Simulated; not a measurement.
A simulated pattern of a form of CdS. Kinematic powder pattern with Cu Kα radiation (1.5418 Å), neutral-atom form factors and the Lorentz–polarisation factor, no thermal motion; peaks from 8° to 90° over 1 % of the strongest.

| 2θ (°) | d (Å) | I (%) |
| --- | --- | --- |
| 24.49 | 3.635 | 59 |
| 26.12 | 3.412 | 44 |
| 27.81 | 3.208 | 100 |
| 36.11 | 2.488 | 28 |
| 43.10 | 2.099 | 49 |
| 47.14 | 1.928 | 50 |
| 50.19 | 1.818 | 7.7 |
| 51.09 | 1.788 | 39 |
| 52.07 | 1.756 | 17 |
| 53.74 | 1.706 | 2.7 |
| 57.45 | 1.604 | 6.7 |
| 59.90 | 1.544 | 2.9 |
| 65.77 | 1.420 | 18 |
| 68.26 | 1.374 | 5.8 |
| 69.83 | 1.347 | 14 |
| 71.24 | 1.324 | 6.7 |
| 74.23 | 1.278 | 13 |
| 74.44 | 1.274 | 6.1 |
| 76.60 | 1.244 | 1.4 |
| 79.02 | 1.212 | 7.8 |
| 81.92 | 1.176 | 19 |
| 84.93 | 1.142 | 8.8 |
| 85.36 | 1.137 | 1.4 |
| 89.89 | 1.091 | 8.1 |

The cell is a computed one, relaxed with DFT PBE, scalar-relativistic, plane waves, PAW, from a structure search; it needn't be the ground state.

Question: Which cell and structure give it?

Answer: Space group P6_3mc (No. 186), hexagonal, a = 4.198 Å, c = 6.823 Å. Cd is surrounded by 4 S at 2.56–2.57 Å; S has 4 Cd at 2.56–2.57 Å.

```cif
data_structure
_symmetry_space_group_name_H-M 'P6_3mc'
_symmetry_Int_Tables_number 186
_cell_length_a 4.1977
_cell_length_b 4.1977
_cell_length_c 6.8229
_cell_angle_alpha 90.000
_cell_angle_beta 90.000
_cell_angle_gamma 120.000
_cell_volume 104.12
loop_
_atom_site_label
_atom_site_type_symbol
_atom_site_symmetry_multiplicity
_atom_site_Wyckoff_symbol
_atom_site_fract_x
_atom_site_fract_y
_atom_site_fract_z
_atom_site_occupancy
Cd1 Cd 2 b 0.33333 0.66667 0.00392 1
S1 S 2 b 0.33333 0.66667 0.38108 1
```

This is the computed cell; others can give like lines.

Time and hardware: one of the runs behind this, the PBE cell relaxation (4 atoms in its input), took 6.7 s of wall time on one thread of AMD EPYC 9R45 (Zen 5), with a peak memory of 0.38 GiB. Command: `dft run input.yaml --threads 1 --pin off --max-ram 2560MiB --backend cpu --events-out ev --progress --plain --runs-dir out`. The host was shared, and the program was a development build.
